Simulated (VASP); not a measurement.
Crystal: RbSb2.

```xyz
3
Lattice="2.3348 1.3480 6.5196 -2.3348 1.3480 6.5196 0.0000 -2.6960 6.5196" Properties=species:S:1:pos:R:3 pbc="T T T"
Rb    0.0000    0.0000    9.7794
Sb    0.0000    0.0000   13.6278
Sb    0.0000    0.0000    5.9310
```

The cell was built by a generator and needn't be a form met in nature.

- Program: VASP 6.6.1
- Task: single point
- Functional: PBE
- Potentials or basis: VASP PAW PBE potentials, release 64 (Rb_sv, Sb)
- Cutoff: 520 eV
- k mesh: 7 × 7 × 7
- Occupations: fermi-dirac, width 0.05 eV
- Spin: no spin polarisation

On this cell: pressure 1.4 GPa; largest force 0.010 eV/Å; band gap on the k mesh none (metal or under the smearing width).

The same run follows on a disturbed copy (atoms moved at random, drawn with an rms of 0.05 Å):

```
CELL_PARAMETERS angstrom
2.33483 1.34801 6.51960
-2.33483 1.34801 6.51960
0.00000 -2.69603 6.51960
ATOMIC_POSITIONS crystal
Rb 0.50546 0.49691 0.50057
Sb 0.70098 0.70234 0.68954
Sb 0.31210 0.29474 0.29723
```

Question: What does the disturbed cell give?

Answer: The energy (extrapolated to zero smearing) moves by +3.7 meV/atom; pressure 1.0 GPa; largest force 0.290 eV/Å; band gap on the k mesh none (metal or under the smearing width).

Forces in eV/Å, atoms in the order of the input:
```
Rb   0.000  0.016 -0.061
Sb   0.098 -0.044 -0.211
Sb  -0.097  0.028  0.272
```

Stress tensor (GPa, compression positive):
```
 1.15 -0.11  0.07
-0.11  1.08 -0.03
 0.07 -0.03  0.86
```

Timing: of two timed runs behind this (PBE single point; inputs of 3 atoms), the shorter needed 3.2 min of wall time and the longer 12 min, on one MPI rank of AMD EPYC 7R43 (Zen 3). Launch command: `mpirun -np 1 vasp_std > vasp.out`. The hosts were shared with other jobs.
